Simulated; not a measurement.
## SrPb₃ (AuCu3-type structure)

Method: PBE, scalar-relativistic; no spin polarisation; PAW, 420 eV, 8×8×8 k-mesh, Gaussian smearing of 0.05 eV; PAW files: the program's generated set soft_2.

```xyz
4
Lattice="5.0546 0.0000 0.0000 0.0000 5.0546 0.0000 0.0000 0.0000 5.0546" Properties=species:S:1:pos:R:3 pbc="T T T"
Sr    0.0000    0.0000    0.0000
Pb    0.0000    2.5273    2.5273
Pb    2.5273    2.5273    0.0000
Pb    2.5273    0.0000    2.5273
```

The start was a prototype's sites filled with these elements. The Crystallography Open Database lists the compound in space group P4/mmm, so this is a trial structure.

The cell is relaxed to zero pressure at this level.

Path: Γ–X–M–Γ–R–X | R–M, with Γ = (0.000, 0.000, 0.000), X = (0.000, 0.500, 0.000), M = (0.500, 0.500, 0.000), R = (0.500, 0.500, 0.500) in reciprocal vectors of the calculation's cell.

Q: Is it a metal or an insulator, and if it has a gap, where are the band edges on this path?

A: A metal: bands cross the Fermi level.

Bands as a text map, energy in eV from the Fermi level (dashes), each leg drawn with the same width:
```
  3.71 |  *** **** *      *** *  *   ** ****  **     
  3.43 | * ***  **  *  *** ** * ** *   * **     **   
  3.14 |***********  **   ********    * * **   *  ***
  2.86 |        *   *  *    * *** *    *  *     **   
  2.57 |***      * *       * *        *  *      *    
  2.29 | * *            **  * **  *    **      *     
  2.00 |*   *     *          **    * *       **  *   
  1.71 | *         *      * *  *    *   *   *    *   
  1.43 | **  *   *      ** **          * *           
  1.14 |      *  *  *    ** * *  *       *        *  
  0.86 |  **   ** **   *   *              **         
  0.57 |    **  *   *** * *              **        **
  0.29 |   *  ***    ****       *       *  *        *
  0.00 |---------**-*----*-*---**--------------------
 -0.29 |    *     ***  **               *            
 -0.57 |     *****   **   *                *       **
 -0.86 |      **    *  *  *              * *         
 -1.14 |     *  *  ******       **        *       ***
 -1.43 |    *     **    ** *   *       * **      *   
 -1.71 |   * *****               *       * *      *  
 -2.00 |  ***             *** *       * * *     *    
 -2.29 |***       *       *****   *    ***     * *   
 -2.57 |                 *         ******   ***      
 -2.86 |           *    *      *      **      ***    
 -3.14 |            *           *               *    
 -3.43 |             ***         **   *        * ****
 -3.71 |                           * *       **      
 -4.00 |                            *       *        
        Γ      X      M      Γ      R      XR       M
```

Cost: 16 s on 2 threads of Intel(R) Xeon(R) 6975P-C (Granite Rapids), on a shared host, peak memory 0.64 GiB.

Spin–orbit coupling, which matters for such heavy elements, is left out.
